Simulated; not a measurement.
# Two self-consistent states of MoN, rocksalt type

An SCF can end in more than one state. Here MoN, rocksalt type, a structure type of another compound, with these elements put in, is run from each state found earlier: which lies lowest, and what else changes?

Computed, not measured: unnamed code, DFT, r2SCAN, with U_eff = 1.34 eV on Mo d, plane waves, PAW.

**1. Geometry**

It takes space group Fm-3m (No. 225, cubic). The conventional cell has a = 4.348 Å, b = 4.348 Å, c = 4.348 Å, α = 90.00°, β = 90.00°, γ = 90.00°. Mo (site symmetry m-3m) is surrounded by 6 N at 2.17 Å. N (site symmetry m-3m) has 6 Mo at 2.17 Å as nearest neighbours.

Coordinates:

```xyz
4
Lattice="4.3482 2.1741 2.1741 2.1741 4.3482 2.1741 2.1741 2.1741 4.3482" Properties=species:S:1:pos:R:3 pbc="T T T"
Mo    0.0000    0.0000    0.0000
Mo    4.3482    4.3482    4.3482
N     2.1741    2.1741    2.1741
N     6.5223    6.5223    6.5223
```

The states: A, Mo1 up, Mo2 up (collinear spin); B, Mo1 up, Mo2 down (collinear spin). Each run reads its own saved solution as saved_state.

**2. Run from state A**

Contents of input.yaml:

```yaml
crystal:
  lattice:
    - [4.34822532, 2.17411266, 2.17411266]
    - [2.17411266, 4.34822532, 2.17411266]
    - [2.17411266, 2.17411266, 4.34822532]
  atoms:
    - { symbol: Mo, position: [0.0, 0.0, 0.0], spin: 3.0 }
    - { symbol: Mo, position: [0.5, 0.5, 0.5], spin: 3.0 }
    - { symbol: "N", position: [0.25, 0.25, 0.25] }
    - { symbol: "N", position: [0.75, 0.75, 0.75] }
kpoints:
  mp_grid: { grid: [7, 7, 7], shift: [0, 0, 0] }
magnetization:
  spin_polarized: true
scf:
  occupations: { method: fermi_dirac, width: 0.0802 }
  lower_state_search: "off"
  max_iter: 200
hamiltonian:
  pseudopotentials: { kind: paw }
  xc: r2scan
  hubbard:
    projectors: all-electron-ortho-atomic
    sites: [{ species: Mo, l: d, u_eff: 1.34 }]
basis:
  ecutwfc: 500
  fft_grid_basis: typed
output:
  forces: true
  stress: true
  eigenvalues: true
  bader: true
  populations: true
  elf: true
  write_potential: true
  volumetric_format: npy
  dos:
    e_range: [-12, 8]
    de: 0.05
    projected: { site_lists: { Mo: [Mo], "N": ["N"] } }
checkpoint:
  read: saved_state
```

**4. Run from state B**

input.yaml, as its differences from that of step 2:

```diff
@@ -5,2 +5,3 @@
     - [2.17411266, 2.17411266, 4.34822532]
+  symmetry: { detect: false, time_reversal: true }
   atoms:
@@ -12,2 +13,13 @@
   mp_grid: { grid: [7, 7, 7], shift: [0, 0, 0] }
+  band_path:
+    path:
+      - [0.0, 0.0, 0.0]
+      - [0.5, 1.0, 0.5]
+      - [0.875, 1.25, 0.875]
+      - [1.125, 1.125, 0.75]
+      - [0.0, 0.0, 0.0]
+      - [1.0, 1.0, 1.0]
+      - [1.0, 1.25, 0.75]
+      - [0.5, 1.0, 0.5]
+    npoints: 8
 magnetization:
```

(Steps that only read results are left out.)

Before running it: what results should come out? Wanted: for each run, free energy; largest site moment; size of the net moment; gap; pressure; largest force.

The runs gave:

```csv
state,free energy (meV/atom),largest site moment (μB),size of the net moment (μB/cell),gap (eV),pressure (GPa),largest force (eV/Å),SCF cycles
A,89.5,0.52,1.52,metal,-1.9,0.00,32
B,0.0,1.47,0.00,metal,21.3,0.00,12
```

**Reading.** State B lies lowest, 89.5 meV per atom under state A. At the same volume their pressures differ by 23.2 GPa, the state with the larger moments having the higher pressure, so it wants the larger volume. Every run converged, so convergence alone does not show that a state is the lowest.

Limits of this run: the k mesh is coarse for a cell without a gap.

Timing: of two timed runs behind this (inputs of 4 atoms), the shorter took 80 s of wall time and the longer 2 min, on one thread (processor not recorded). The program was a development build.
